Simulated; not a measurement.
The cell is a computed one, relaxed with DFT PBE, scalar-relativistic, plane waves, PAW, from a structure search; it needn't be the ground state.

```cif
data_structure
_symmetry_space_group_name_H-M 'I4/mmm'
_symmetry_Int_Tables_number 139
_cell_length_a 3.1002
_cell_length_b 3.1002
_cell_length_c 14.3690
_cell_angle_alpha 90.000
_cell_angle_beta 90.000
_cell_angle_gamma 90.000
_cell_volume 138.10
loop_
_atom_site_label
_atom_site_type_symbol
_atom_site_symmetry_multiplicity
_atom_site_Wyckoff_symbol
_atom_site_fract_x
_atom_site_fract_y
_atom_site_fract_z
_atom_site_occupancy
Al1 Al 4 e 0.00000 0.00000 0.19401 1
Al2 Al 2 a 0.00000 0.00000 0.00000 1
Ru1 Ru 4 e 0.50000 0.50000 0.10586 1
```

Kinematic powder pattern with Cu Kα radiation (1.5418 Å), neutral-atom form factors and the Lorentz–polarisation factor, no thermal motion; peaks from 8° to 90° over 1 % of the strongest.

Question: What powder pattern does it give?

Answer: The strongest line lies at 42.91°.

```csv
2θ (°),d (Å),I (%)
12.32,7.184,8.1
24.79,3.592,30
29.48,3.030,48
34.46,2.603,9.9
37.56,2.395,3.1
41.18,2.192,58
42.91,2.108,100
43.15,2.097,1.5
48.66,1.871,19
50.84,1.796,1.7
56.95,1.617,3.6
59.65,1.550,19
64.89,1.437,6.5
65.59,1.423,7.5
65.79,1.419,10
67.41,1.389,2.8
67.92,1.380,8.4
70.74,1.332,2.3
72.66,1.301,1.7
76.25,1.249,35
79.81,1.202,14
82.13,1.173,1.6
89.39,1.096,6.2
```

One of the runs behind this, the PBE cell relaxation (5 atoms in its input), took 99 s on one thread of Intel Xeon Platinum 8488C (Sapphire Rapids), with a peak memory of 0.67 GiB. Command: `dft run input.yaml --threads 1 --pin off --max-ram 2560MiB --backend cpu --events-out ev --progress --plain --runs-dir out`. The host was shared, so the time is rough. The program was a development build.
